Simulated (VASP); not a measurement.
# C (Fd-3m) in VASP: single point with PBE

Aim: the single point of C with PBE.

Program: VASP 6.6.1. These are calculated values, not measurements. Logs are shortened: lines on timing, memory, paths and dates and some standing lists are left out, and cuts for length are marked.

## 1. Starting point

It takes space group Fd-3m (No. 227, cubic). Conventional cell: a = 3.572 Å, b = 3.572 Å, c = 3.572 Å, α = 90.00°, β = 90.00°, γ = 90.00°. C (site symmetry -43m) is surrounded by 4 C at 1.55 Å.

The cell was built by a generator and needn't be a form met in nature.

## 2. Single point, PBE

The input, INCAR:

```
PREC = Accurate
ENCUT = 450
EDIFF = 1E-6
ISMEAR = -1
SIGMA = 0.05
LREAL = False
LASPH = True
NELM = 100
ALGO = Fast
ISIF = 2
LWAVE = False
LCHARG = False
GGA = PE
```

The input, KPOINTS:

```
Automatic mesh
0
Gamma
  2 2 2
```

The input, POSCAR:

```
C
1.0
    7.1440000000      0.0000000000      0.0000000000
    0.0000000000      7.1440000000      0.0000000000
    0.0000000000      0.0000000000      7.1440000000
C
64
Direct
    0.5000000000      0.0000000000      0.0000000000
    0.7500000000      0.2500000000      0.0000000000
    0.7500000000      0.0000000000      0.2500000000
    0.0000000000      0.0000000000      0.0000000000
    0.2500000000      0.2500000000      0.0000000000
    0.5000000000      0.5000000000      0.0000000000
    0.7500000000      0.7500000000      0.0000000000
    0.2500000000      0.0000000000      0.2500000000
    0.5000000000      0.2500000000      0.2500000000
    0.7500000000      0.5000000000      0.2500000000
    0.5000000000      0.0000000000      0.5000000000
    0.7500000000      0.2500000000      0.5000000000
    0.7500000000      0.0000000000      0.7500000000
    0.0000000000      0.5000000000      0.0000000000
    0.2500000000      0.7500000000      0.0000000000
    0.0000000000      0.2500000000      0.2500000000
    0.2500000000      0.5000000000      0.2500000000
    0.5000000000      0.7500000000      0.2500000000
    0.0000000000      0.0000000000      0.5000000000
    0.2500000000      0.2500000000      0.5000000000
    0.5000000000      0.5000000000      0.5000000000
    0.7500000000      0.7500000000      0.5000000000
    0.2500000000      0.0000000000      0.7500000000
    0.5000000000      0.2500000000      0.7500000000
    0.7500000000      0.5000000000      0.7500000000
    0.0000000000      0.7500000000      0.2500000000
    0.0000000000      0.5000000000      0.5000000000
    0.2500000000      0.7500000000      0.5000000000
    0.0000000000      0.2500000000      0.7500000000
    0.2500000000      0.5000000000      0.7500000000
    0.5000000000      0.7500000000      0.7500000000
    0.0000000000      0.7500000000      0.7500000000
    0.6250000000      0.1250000000      0.1250000000
    0.8750000000      0.3750000000      0.1250000000
    0.8750000000      0.1250000000      0.3750000000
    0.1250000000      0.1250000000      0.1250000000
    0.3750000000      0.3750000000      0.1250000000
    0.6250000000      0.6250000000      0.1250000000
    0.8750000000      0.8750000000      0.1250000000
    0.3750000000      0.1250000000      0.3750000000
    0.6250000000      0.3750000000      0.3750000000
    0.8750000000      0.6250000000      0.3750000000
    0.6250000000      0.1250000000      0.6250000000
    0.8750000000      0.3750000000      0.6250000000
    0.8750000000      0.1250000000      0.8750000000
    0.1250000000      0.6250000000      0.1250000000
    0.3750000000      0.8750000000      0.1250000000
    0.1250000000      0.3750000000      0.3750000000
    0.3750000000      0.6250000000      0.3750000000
    0.6250000000      0.8750000000      0.3750000000
    0.1250000000      0.1250000000      0.6250000000
    0.3750000000      0.3750000000      0.6250000000
    0.6250000000      0.6250000000      0.6250000000
    0.8750000000      0.8750000000      0.6250000000
    0.3750000000      0.1250000000      0.8750000000
    0.6250000000      0.3750000000      0.8750000000
    0.8750000000      0.6250000000      0.8750000000
    0.1250000000      0.8750000000      0.3750000000
    0.1250000000      0.6250000000      0.6250000000
    0.3750000000      0.8750000000      0.6250000000
    0.1250000000      0.3750000000      0.8750000000
    0.3750000000      0.6250000000      0.8750000000
    0.6250000000      0.8750000000      0.8750000000
    0.1250000000      0.8750000000      0.8750000000
```

Potentials or basis: VASP PAW PBE potentials, release 64 (C).

Command:

```bash
$ cat potpaw_PBE.64/C/POTCAR > POTCAR
$ mpirun -np 1 vasp_std > vasp.out
```

OUTCAR:

```text
PREC = Accurate
   ENCUT = 450
   EDIFF = 1E-6
   ISMEAR = -1
   LREAL = False
   LASPH = True
   NELM = 100
   ISIF = 2
   GGA = PE

 ion  position               nearest neighbor table
   1  0.500  0.000  0.000-  33 1.55  47 1.55  55 1.55  63 1.55
   2  0.750  0.250  0.000-  33 1.55  34 1.55  45 1.55  56 1.55
   3  0.750  0.000  0.250-  33 1.55  35 1.55  39 1.55  50 1.55
   4  0.000  0.000  0.000-  36 1.55  39 1.55  45 1.55  64 1.55
   5  0.250  0.250  0.000-  36 1.55  37 1.55  55 1.55  61 1.55
   6  0.500  0.500  0.000-  37 1.55  38 1.55  56 1.55  62 1.55
[... 56 lines left out ...]
  63  0.625  0.875  0.875-   1 1.55   7 1.55  13 1.55  31 1.55
  64  0.125  0.875  0.875-   4 1.55  15 1.55  23 1.55  32 1.55

  LATTYP: Found a simple cubic cell.
 ALAT       =     7.1440000000

  Lattice vectors:

 A1 = (   7.1440000000,   0.0000000000,   0.0000000000)
 A2 = (   0.0000000000,   7.1440000000,   0.0000000000)
 A3 = (   0.0000000000,   0.0000000000,   7.1440000000)

Analysis of symmetry for initial positions (statically):
=====================================================================
 Subroutine PRICEL returns following result:

  LATTYP: Found a face centered cubic cell.
 ALAT       =     3.5720000000

  Lattice vectors:

 A1 = (   1.7860000000,  -1.7860000000,   0.0000000000)
 A2 = (   1.7860000000,   0.0000000000,   1.7860000000)
 A3 = (   0.0000000000,  -1.7860000000,   1.7860000000)

  32 primitive cells build up your supercell.

 Routine SETGRP: Setting up the symmetry group for a
 simple cubic supercell.

 Subroutine GETGRP returns: Found 48 space group operations
 (whereof 24 operations were pure point group operations)
 out of a pool of 48 trial point group operations.

The static configuration has the point symmetry T_d .
 The point group associated with its full space group is O_h .

Analysis of symmetry for dynamics (positions and initial velocities):
=====================================================================
 Subroutine PRICEL returns following result:

  LATTYP: Found a face centered cubic cell.
 ALAT       =     3.5720000000

  Lattice vectors:

 A1 = (   1.7860000000,  -1.7860000000,   0.0000000000)
 A2 = (   1.7860000000,   0.0000000000,   1.7860000000)
 A3 = (   0.0000000000,  -1.7860000000,   1.7860000000)

  32 primitive cells build up your supercell.

 Routine SETGRP: Setting up the symmetry group for a
 simple cubic supercell.

 Subroutine GETGRP returns: Found 48 space group operations
 (whereof 24 operations were pure point group operations)
 out of a pool of 48 trial point group operations.

The dynamic configuration has the point symmetry T_d .
 The point group associated with its full space group is O_h .

 Subroutine INISYM returns: Found 48 space group operations
 (whereof 24 operations are pure point group operations),
 and found    32 'primitive' translations

----------------------------------------------------------------------------------------

                                     Primitive cell

  volume of cell :      11.3940

  direct lattice vectors                    reciprocal lattice vectors
     1.786000000 -1.786000000  0.000000000     0.279955207 -0.279955207 -0.279955207
     1.786000000  0.000000000  1.786000000     0.279955207  0.279955207  0.279955207
     0.000000000 -1.786000000  1.786000000    -0.279955207 -0.279955207  0.279955207

  length of vectors
     2.525785422  2.525785422  2.525785422     0.484896643  0.484896643  0.484896643

  position of ions in fractional coordinates (direct lattice)
     0.000000000  0.000000000  0.000000000
     0.750000000  0.750000000  0.750000000

  ion indices of the primitive-cell ions
   primitive index   ion index
                 1           1
                 2          33

----------------------------------------------------------------------------------------

 KPOINTS: Automatic mesh

Automatic generation of k-mesh.
 Grid dimensions read from file:
 generate k-points for:    2    2    2

 Generating k-lattice:

  Cartesian coordinates                     Fractional coordinates (reciprocal lattice)
     0.069988802  0.000000000  0.000000000     0.500000000  0.000000000  0.000000000
     0.000000000  0.069988802  0.000000000     0.000000000  0.500000000  0.000000000
     0.000000000  0.000000000  0.069988802     0.000000000  0.000000000  0.500000000

  Length of vectors
     0.069988802  0.069988802  0.069988802

  Shift w.r.t. Gamma in fractional coordinates (k-lattice)
     0.000000000  0.000000000  0.000000000

 Subroutine IBZKPT returns following result:
 ===========================================

 Found      4 irreducible k-points:

 Following reciprocal coordinates:
            Coordinates               Weight
  0.000000  0.000000  0.000000      1.000000
  0.500000  0.000000  0.000000      3.000000
  0.500000  0.500000  0.000000      3.000000
  0.500000  0.500000  0.500000      1.000000
   k-points           NKPTS =      4   k-points in BZ     NKDIM =      4   number of bands    NBANDS=    161
   number of dos      NEDOS =    301   number of ions     NIONS =     64
   total plane-waves  NPLWV = 125000
   dimension x,y,z NGX =    50 NGY =   50 NGZ =   50
   dimension x,y,z NGXF=   100 NGYF=  100 NGZF=  100
   ions per type =              64
   NGX,Y,Z   is equivalent  to a cutoff of  11.64, 11.64, 11.64 a.u.
   NGXF,Y,Z  is equivalent  to a cutoff of  23.27, 23.27, 23.27 a.u.
 SYSTEM =  unknown system
   PREC   = accura    normal or accurate (medium, high low for compatibility)
   ISTART =      0    job   : 0-new  1-cont  2-samecut
   ICHARG =      2    charge: 1-file 2-atom 10-const
   ISPIN  =      1    spin polarized calculation?
   LNONCOLLINEAR =      F non collinear calculations
   LSORBIT =      F    spin-orbit coupling
   LASPH  =      T    aspherical Exc in radial PAW
   ENCUT  =  450.0 eV  33.07 Ry    5.75 a.u.  12.36 12.36 12.36*2*pi/ulx,y,z
   NELM   =    100;   NELMIN=  2; NELMDL= -5     # of ELM steps
   EDIFF  = 0.1E-05   stopping-criterion for ELM
   LREAL  =      F    real-space projection
   EDIFFG = 0.1E-04   stopping-criterion for IOM
   NSW    =      0    number of steps for IOM
   IBRION =     -1    ionic relax: 0-MD 1-quasi-New 2-CG
   NFREE  =      0    steps in history (QN), initial steepest desc. (CG)
   ISIF   =      2    stress and relaxation
   ISYM   =      2    0-nonsym 1-usesym 2-fastsym
   POTIM  = 0.5000    time-step for ionic-motion
   TEBEG  =    0.0;   TEEND  =   0.0 temperature during run
   PSTRESS=    0.0 pullay stress
   NELECT =     256.0000    total number of electrons
   NUPDOWN=      -1.0000    fix difference up-down
   EMIN   =  10.00;   EMAX   =-10.00  energy-range for DOS
   EFERMI =   0.00;   METHOD = LEGACY
   ISMEAR =    -1;   SIGMA  =   0.05  broadening in eV -4-tet -1-fermi 0-gaus
   EFERMI_NEDOS =   21; number of points for ismear=-14 and -15
   IALGO  =     68    algorithm
   IMIX   =      4    mixing-type and parameters
     AMIX     =   0.40;   BMIX     =  1.00
     AMIX_MAG =   1.60;   BMIX_MAG =  1.00
  volume/ion in A,a.u.               =       5.70        38.45
  Fermi-wavevector in a.u.,A,eV,Ry     =   1.455057  2.749659 28.806135  2.117191
  Thomas-Fermi vector in A             =   2.572136
   LORBIT       =      0    0 simple, 1 ext, 2 COOP (PROOUT), +10 PAW based schemes
   GGA     = PE    functional components
   LHFCALC =     F    Hartree Fock is set to
   AEXX    =    0.0000 exact exchange contribution
   IVDW    =     0    specifies the selected vdW correction
   LEPSILON=     F    determine dielectric tensor
   LRPA    =     F    only Hartree local field effects (RPA)
 non-spin polarized calculation
 RMM-DIIS sequential band-by-band and
  energy-cutoff  :      450.00
  volume of cell :      364.61
 maximum number of plane-waves:      7920
 NGX is ok and might be reduce to    50
   NGX = 25   NGY = 25   NGZ = 25

 number of electron     255.9999944 magnetization

 Free energy of the ion-electron system (eV)
  ---------------------------------------------------
  ext. energy  EPLUGINS =         0.00000000
  ---------------------------------------------------
  free energy    TOTEN  =      -581.98806148 eV

  energy without entropy =     -581.98806148  energy(sigma->0) =     -581.98806148

 E-fermi :  10.8325     XC(G=0): -13.2282

 val. band max:        9.6657617403   @ k =   0.0000   0.0000   0.0000
 cond. band min:      13.7908454113   @ k =   0.5000   0.0000   0.0000
 fundamental gap:      4.1250836710
 Fermi energy:        10.8325497431

 k-point     1 :       0.0000    0.0000    0.0000
  band No.  band energies     occupation
      1     -11.7514      2.00000
      2      -9.4736      2.00000
      3      -9.4736      2.00000
      4      -9.4736      2.00000
      5      -9.4736      2.00000
      6      -9.4736      2.00000
[... 132 lines left out ...]
    139      14.4160      0.00000
    140      14.4160      0.00000

 k-point     2 :       0.5000    0.0000    0.0000
  band No.  band energies     occupation
      1     -11.1771      2.00000
      2     -11.1771      2.00000
      3      -8.9193      2.00000
      4      -8.9193      2.00000
      5      -8.9193      2.00000
      6      -8.9193      2.00000
[... 132 lines left out ...]
    139      16.2245      0.00000
    140      16.2245      0.00000

 k-point     3 :       0.5000    0.5000    0.0000
  band No.  band energies     occupation
      1     -10.6069      2.00000
      2     -10.6069      2.00000
      3     -10.6069      2.00000
      4     -10.6069      2.00000
      5      -8.3751      2.00000
      6      -8.3751      2.00000
[... 132 lines left out ...]
    139      15.9750      0.00000
    140      15.9750      0.00000

 k-point     4 :       0.5000    0.5000    0.5000
  band No.  band energies     occupation
      1     -10.0414      2.00000
      2     -10.0414      2.00000
      3     -10.0414      2.00000
      4     -10.0414      2.00000
      5     -10.0414      2.00000
      6     -10.0414      2.00000
[... 132 lines left out ...]
    139      15.7327      0.00000
    140      15.7327      0.00000
 [bands above 140 left out]

------------------------ aborting loop because EDIFF is reached ----------------------------------------

  FORCE on cell =-STRESS in cart. coord.  units (eV):
  Direction    XX          YY          ZZ          XY          YZ          ZX
  --------------------------------------------------------------------------------------
  -------------------------------------------------------------------------------------
  Total       -0.5750007     -0.5750007     -0.5750007      0.0000000      0.0000000     -0.0000000
  in kB       -2.5267056     -2.5267056     -2.5267056      0.0000000      0.0000000     -0.0000000
  external PRESSURE =      -2.5267056 kB  Pullay stress =       0.0000000 kB

 VOLUME and BASIS-vectors are now :
 -----------------------------------------------------------------------------
  energy-cutoff  :      450.00
  volume of cell :      364.61
      direct lattice vectors                 reciprocal lattice vectors
     7.144000000  0.000000000  0.000000000     0.139977604  0.000000000  0.000000000
     0.000000000  7.144000000  0.000000000     0.000000000  0.139977604  0.000000000
     0.000000000  0.000000000  7.144000000     0.000000000  0.000000000  0.139977604

 POSITION                                       TOTAL-FORCE (eV/Angst)
 -----------------------------------------------------------------------------------
      3.57200      0.00000      0.00000        -0.000000     -0.000000      0.000000
      5.35800      1.78600      0.00000         0.000000     -0.000000      0.000000
      5.35800      0.00000      1.78600        -0.000000     -0.000000      0.000000
      0.00000      0.00000      0.00000         0.000000     -0.000000      0.000000
      1.78600      1.78600      0.00000        -0.000000     -0.000000      0.000000
      3.57200      3.57200      0.00000         0.000000     -0.000000     -0.000000
[... 56 lines left out ...]
      4.46500      6.25100      6.25100         0.000000      0.000000      0.000000
      0.89300      6.25100      6.25100        -0.000000     -0.000000     -0.000000
 -----------------------------------------------------------------------------------
    total drift:                               -0.000000     -0.000000      0.000000

  FREE ENERGIE OF THE ION-ELECTRON SYSTEM (eV)
  ---------------------------------------------------
  free  energy   TOTEN  =      -581.9880614796 eV

  energy  without entropy=     -581.9880614795  energy(sigma->0) =     -581.98806148
```

Run time: 8.7 min. Hardware: 1 thread of Intel Xeon Platinum 8488C (Sapphire Rapids), shared host; peak memory 0.4 GiB.

What came out:

| Property | Result |
| --- | --- |
| Free energy | -581.9881 eV |
| Band gap on the k mesh | 4.12 eV |

Levels at points of the mesh, in eV from the valence-band top:
```tsv
k point	band 126	band 127	band 128	band 129	band 130	band 131
(0.00, 0.00, 0.00)	0.00	0.00	0.00	4.44	4.44	4.44
(0.50, 0.00, 0.00)	-1.72	-1.32	-1.32	4.12	4.12	5.17
(0.50, 0.50, 0.00)	-0.75	-0.75	-0.75	5.67	5.67	5.67
(0.50, 0.50, 0.50)	-1.74	-1.74	-1.74	6.07	6.07	6.07
```

Caveat: the k mesh is coarse (spacing up to 0.44 Å⁻¹), so the values aren't converged; the cutoff is under 1.25 times the usual one of these potentials, so pressure, stress and relaxed cells hold a basis-set (Pulay) error.
